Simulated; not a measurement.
Structures of Hg$_{2}$P: which is lowest?

Plane-wave DFT with scalar-relativistic PAW potentials, cutoff 420 eV, Γ-centred meshes chosen by cell and gap, Gaussian smearing with energies taken to zero width. Every cell was relaxed (cell and atoms) in a run of its own, within the symmetry of its start. Functional: PBE.

Relaxed structures (starts from databases or built by putting these elements on another compound's sites):
A. Fd-3m, 6 atoms in the computed cell, a = 11.908 Å; sites (symmetry × multiplicity) Hg .-3m × 16, P -43m × 8; start: built
B. Pnnm, 6 atoms in the computed cell, a = 5.646 Å, b = 6.464 Å, c = 4.092 Å; sites (symmetry × multiplicity) Hg ..m × 4, P ..2/m × 2; start: built
C. P4/mmm, 3 atoms in the computed cell, a = 3.828 Å, c = 5.345 Å; sites (symmetry × multiplicity) Hg 4/mmm × 1 + 4/mmm × 1, P 4/mmm × 1; start: built

Question: Rank them by energy. Could pressure change the order?

Answer:
| structure | group | E − E(lowest) (meV/atom) | V (Å³/atom) | gap on mesh (eV) |
| --- | --- | --- | --- | --- |
| B | Pnnm | 0.0 | 24.89 | 0.00 |
| C | P4/mmm | 13.8 | 26.11 | 0.00 |
| A | Fd-3m | 72 | 70.35 | 0.00 |

B is lowest, 14 meV/atom under C. The lowest is also the densest of these, so pressure wouldn't bring one of the others in at first order. Other structures may lie lower than all of these, and vibrations aren't counted.

Spin-orbit coupling is left out, which matters for the bands of heavy elements.

Timing: 3 timed runs behind this (PBE cell relaxation; inputs of 3 to 6 atoms) took 1.8 to 4.6 min of wall time each, on one thread of Arm Neoverse N1. Launch command: `dft run input.yaml --threads 1 --pin off --max-ram 2560MiB --backend cpu --events-out ev --progress --plain --runs-dir out`. The hosts were shared, so the times are rough. The program was a development build.
